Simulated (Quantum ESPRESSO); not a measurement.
Something may be wrong with this Quantum ESPRESSO 7.5 calculation of PdBr2.

The input pw.in:

```
&CONTROL
  calculation = 'scf'
  prefix = 'pwscf'
  outdir = './tmp'
  pseudo_dir = './pseudo'
  tprnfor = .true.
  disk_io = 'low'
/
&SYSTEM
  ibrav = 0
  nat = 3
  ntyp = 2
  ecutwfc = 36
  ecutrho = 216
  nbnd = 27
  occupations = 'smearing'
  smearing = 'gaussian'
  degauss = 0.00367493
  nspin = 2
  starting_magnetization(1) = 0.1111
  starting_magnetization(2) = 0
  nosym = .true.
/
&ELECTRONS
  conv_thr = 1d-22
  electron_maxstep = 60
  mixing_beta = 0.3
  mixing_ndim = 12
/
ATOMIC_SPECIES
Pd   106.4200 Pd.GGA_PBE-JTH.UPF
Br    79.9040 Br.GGA_PBE-JTH.UPF
CELL_PARAMETERS angstrom
   0.0000000000    3.3794332000    3.3794332000
   3.3794332000    0.0000000000    3.3794332000
   3.3794332000    3.3794332000    0.0000000000
ATOMIC_POSITIONS crystal
Pd     0.0000000000    0.0000000000    0.0000000000
Br     0.2500000000    0.2500000000    0.2500000000
Br     0.7500000000    0.7500000000    0.7500000000
K_POINTS automatic
3 3 3 0 0 0
HUBBARD {ortho-atomic}
U Pd-4d 3.0
```

Potentials or basis: JTH 2.0 PBE.

Command:

```sh
$ OMP_NUM_THREADS=1 pw.x -in pw.in > pw.out
```

pw.out:

```text
This program is part of the open-source Quantum ESPRESSO suite
     for quantum simulation of materials; please cite
         "P. Giannozzi et al., J. Phys.:Condens. Matter 21 395502 (2009);
         "P. Giannozzi et al., J. Phys.:Condens. Matter 29 465901 (2017);
         "P. Giannozzi et al., J. Chem. Phys. 152 154105 (2020);
     in publications or presentations arising from this work. More details at

     file Pd.GGA_PBE-JTH.UPF: wavefunction(s)  4S 5S 4P 0P 4D 0D renormalized
     file Br.GGA_PBE-JTH.UPF: wavefunction(s)  4S 0S 4P 0P renormalized

     G-vector sticks info
     --------------------
     sticks:   dense  smooth     PW     G-vecs:    dense   smooth      PW
     Sum        1213     817    241                27941    15185    2445

     Using Slab Decomposition

     bravais-lattice index     =            0
     lattice parameter (alat)  =       9.0315  a.u.
     unit-cell volume          =     520.9046 (a.u.)^3
     number of atoms/cell      =            3
     number of atomic types    =            2
     number of electrons       =        32.00
[... 176 lines left out ...]
      -0.275  0.835 -0.477 -0.006 -0.002
      -0.947 -0.320 -0.013 -0.014  0.020
       0.014  0.007 -0.003  0.264  0.964
      -0.163  0.449  0.878  0.022 -0.005
     occupation matrix ns (before diag.):
       0.955 -0.001 -0.007 -0.001  0.007
      -0.001  0.619 -0.004 -0.001 -0.023
      -0.007 -0.004  0.594  0.006 -0.003
      -0.001 -0.001  0.006  0.960  0.000
       0.007 -0.023 -0.003  0.000  0.648

     Number of occupied Hubbard levels =    8.6487

     Threshold (ethr) on eigenvalues was too large:
     Diagonalizing with lowered threshold

     Davidson diagonalization with overlap
     ethr =  1.87E-04,  avg # of iterations =  5.1

     negative rho (up, down):  5.292E-06 0.000E+00
[... 52 lines left out ...]
     total magnetization       =     2.00 Bohr mag/cell
     absolute magnetization    =     2.04 Bohr mag/cell

     iteration #  6     ecut=    36.00 Ry     beta= 0.30
     Davidson diagonalization with overlap
     c_bands:  1 eigenvalues not converged
     ethr =  1.64E-06,  avg # of iterations =  6.0

     negative rho (up, down):  1.595E-04 0.000E+00

     total energy              =    -920.64771946 Ry
     estimated scf accuracy    <       0.00028930 Ry
[... 649 lines left out ...]
     total magnetization       =     2.00 Bohr mag/cell
     absolute magnetization    =     2.04 Bohr mag/cell

     End of self-consistent calculation

     convergence NOT achieved after  60 iterations: stopping

=------------------------------------------------------------------------------=
   JOB DONE.
=------------------------------------------------------------------------------=
```

Diagnose the run.

No converged result was reached. The input holds a flaw that was put in on purpose: unreachable SCF threshold (conv_thr = 1e-22).

Time and hardware: the Quantum ESPRESSO run behind this (3 atoms in its input) lasted 2.5 min of wall time on one thread of Arm Neoverse V2. The host was shared with other jobs, which can slow a run.
